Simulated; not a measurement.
All numbers below come from DFT PBE, scalar-relativistic, plane waves, PAW. Settings: cutoff 420 eV, Γ-centred meshes spaced at most about 0.3 Å⁻¹, and about 0.25 Å⁻¹ or finer for metals (2π included), Gaussian smearing. No spin polarisation.

All energies are static (0 K, no zero-point motion).

Compare these two cells of YMg2CdSe, each relaxed at this level.

A.

```
CELL_PARAMETERS angstrom
3.76240 0.00000 0.00000
0.00000 3.76240 0.00000
0.00000 0.00000 8.93587
ATOMIC_POSITIONS crystal
Y 0.50000 0.50000 0.08016
Mg 0.00000 0.00000 0.66081
Mg 0.00000 0.00000 0.31748
Cd 0.50000 0.50000 0.48408
Se 0.00000 0.00000 0.95747
```

B.

```
CELL_PARAMETERS angstrom
6.15768 0.00000 0.00000
0.00000 6.15768 0.00000
0.00000 0.00000 6.18697
ATOMIC_POSITIONS crystal
Y 0.00000 0.00000 0.00000
Y 0.50000 0.50000 0.00000
Mg 0.75000 0.25000 0.50000
Mg 0.25000 0.75000 0.50000
Mg 0.75000 0.75000 0.50000
Mg 0.25000 0.25000 0.50000
Cd 0.00000 0.50000 0.78213
Cd 0.50000 0.00000 0.21787
Se 0.00000 0.50000 0.20670
Se 0.50000 0.00000 0.79330
```

Question: Which is lower in energy, and by how much?

Answer: A is lower, by 152 meV/atom. A has space group P4mm (No. 99), 25.3 Å³/atom and no gap on its mesh; B has space group P4/nmm (No. 129), 23.5 Å³/atom and no gap. Counting Cd, Mg or Y atoms around Se (for each partner element, those within 1.25 times its shortest distance or 1.15 times the sum of covalent radii, where it is the nearest in units of that sum or under 1.3; a plus sign parts groups by distance over the sum of covalent radii), A has Se 5+1 and B has Se 9. The lower one is the more open, so pressure narrows the difference. Origin: A, invented, then shaken at random and relaxed again; B, invented.

A magnetic state wasn't ruled out in cells without spin, among them P4mm. Cells relaxed within their symmetry can be saddle points.
